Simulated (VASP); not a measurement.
# Settings for FeO: spin and orbital moments with spin-orbit coupling

FeO, I4/mmm (no. 139), 4 atoms in the cell. PBEsol, DFT+U, spin-orbit coupling; PAW potentials Fe, O (PBE set). VASP 6.6.1.

Wanted: orbital moments along the spin within 0.02 muB; sizes of the spin moments within 0.02 muB.

U: 5 eV on Fe d; LDAUTYPE: 2.

POSCAR:
```
FeO
1.0
    1.6021034130     -1.6021034130     -2.0833922500
   -1.6021034130     -1.6021034130      2.0833922500
   -3.2042068260      0.0000000000     -4.1667845000
Fe O
2 2
Direct
    0.5000000000      0.5000000000      0.5000000000
    0.0000000000      0.0000000000      0.0000000000
    0.2500000000      0.7500000000      0.2500000000
    0.7500000000      0.2500000000      0.7500000000
```

The series start from Symmetry (ISYM): -1; Electronic algorithm: All; Density mixing: linear for magnets; LMAXMIX: 4; Cutoff (eV): 430; k-point spacing (1/Å): 0.45; Smearing width (eV): 0.05. Each series keeps the choices made before it, and each single choice may use up half of a tolerance.

## Symmetry (ISYM)

| Symmetry (ISYM) | Orbital moments along the spin, largest deviation (muB) | Sizes of the spin moments, largest deviation (muB) | SCF iterations | Time (s) |
|---|---|---|---|---|
| -1 | 0.000 | 0.000 | 137 | 590 |
| 2 | 0.001 | 0.000 | 98 | 163 |

Chosen: 2, the fastest of those that stay within half of the tolerance.

## Cutoff (eV)

| Cutoff (eV) | Orbital moments along the spin, largest deviation (muB) | Sizes of the spin moments, largest deviation (muB) | SCF iterations | Time (s) |
|---|---|---|---|---|
| 300 | 0.001 | 0.010 | 108 | 131 |
| 360 | 0.003 | 0.003 | 98 | 133 |
| 430 | 0.001 | 0.000 | 98 | 163 |
| 520 | 0.002 | 0.000 | 96 | 177 |
| 600 (reference) | 0.000 | 0.000 | 99 | 267 |

Chosen: 300, the loosest value from which every tighter one stays within half of the tolerance.

## k-point spacing (1/Å)

| k-point spacing (1/Å) | Orbital moments along the spin, largest deviation (muB) | Sizes of the spin moments, largest deviation (muB) | SCF iterations | Time (s) |
|---|---|---|---|---|
| 0.6 | 0.001 | 0.001 | 99 | 68 |
| 0.45 | 0.002 | 0.000 | 108 | 131 |
| 0.33 | 0.001 | 0.000 | 96 | 201 |
| 0.25 (reference) | 0.000 | 0.000 | 132 | 513 |

Chosen: 0.6.

## Smearing width (eV)

| Smearing width (eV) | Orbital moments along the spin, largest deviation (muB) | Sizes of the spin moments, largest deviation (muB) | SCF iterations | Time (s) |
|---|---|---|---|---|
| 0.2 | 0.001 | 0.000 | 96 | 76 |
| 0.1 | 0.001 | 0.000 | 96 | 92 |
| 0.05 | 0.001 | 0.000 | 99 | 68 |
| 0.02 (reference) | 0.000 | 0.000 | 99 | 86 |

Chosen: 0.2.

These runs use the 4 × 4 × 3 mesh, and narrower widths need denser meshes.

A joint check of all choices isn't shown.

## The input

INCAR:
```
  PREC = Accurate
  ENCUT = 300
  EDIFF = 1E-7
  NELM = 200
  ALGO = All
  ISMEAR = 0
  SIGMA = 0.2
  LREAL = F
  LASPH = T
  LMAXMIX = 4
  LORBIT = 11
  LWAVE = F
  LCHARG = F
  GGA = PS
  GGA_COMPAT = F
  ISYM = 2
  LSORBIT = T
  LORBMOM = T
  MAGMOM = 4 0 0 -4 0 0 0 0 0 0 0 0
  NBANDS = 48
  AMIX = 0.2
  BMIX = 1E-4
  AMIX_MAG = 0.8
  BMIX_MAG = 1E-4
  LDAU = T
  LDAUTYPE = 2
  LDAUL = 2 -1
  LDAUU = 5 0
  LDAUJ = 0 0
  LDAUPRINT = 1
```

KPOINTS:
```
Automatic mesh
0
Gamma
  4 4 3
  0 0 0
```

Commands:
```
cat potpaw_PBE.64/Fe/POTCAR potpaw_PBE.64/O/POTCAR > POTCAR
mpirun -np 4 vasp_ncl > vasp.out
```

The chosen input took VASP 6.6.1 76 s on 4 cores (Intel Xeon Platinum 8488C (Sapphire Rapids)), a shared host.
